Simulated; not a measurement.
The calculation used an electronic-structure code, DFT PBE, scalar-relativistic, plane waves, PAW. All cells share a 420 eV cutoff and Γ-centred k meshes spaced at most about 0.3 Å⁻¹ (about 0.25 or finer for metals, 2π included). No spin polarisation.

Temperature and zero-point effects are left out.

Two relaxed structures of W2Br3:

A. Space group C2 (No. 5), monoclinic, a = 10.065 Å, b = 7.386 Å, c = 3.544 Å, β = 99.7°. W has 1 W at 2.39 Å, 2 Br at 2.53–2.58 Å, 1 W at 2.54 Å and 1 Br at 2.75 Å; Br on a site of symmetry 2 has 2 W at 2.58 Å; Br on a site of symmetry 1 is surrounded by 1 W at 2.53 Å and 1 W at 2.75 Å.

B. Space group P6/mmm (No. 191), hexagonal, a = 8.398 Å, c = 3.026 Å. W is surrounded by 3 Br at 2.42 Å and 2 W at 3.03 Å; Br is surrounded by 2 W at 2.42 Å and 2 Br at 3.03 Å.

Question: Which form is favoured at zero pressure, and by what margin per atom?

Answer: A is lower, by 0.97 eV/atom. A has space group C2 (No. 5), 26.0 Å³/atom and no gap on its mesh; B has space group P6/mmm (No. 191), 37.0 Å³/atom and no gap. The denser one is the lower, and pressure would at first widen the difference. Even the lower one lies +0.18 eV/atom against the reference forms of the elements (uncorrected), so neither is stable at this level. Origin: A, invented, then shaken at random and relaxed again; B, invented. Shaken at random and relaxed again, B falls into a cell with space group Pmm2 (No. 25), 0.58 eV/atom lower, so it is a saddle point or a shallow minimum.

Spin–orbit coupling, which can matter for W, is left out. In C2, P6/mmm an odd number of electrons in the primitive cell allows no gap without spin; a larger cell or a magnetic state could open one. A magnetic state wasn't ruled out in cells without spin, among them C2, P6/mmm. Cells without such a test can be saddle points.
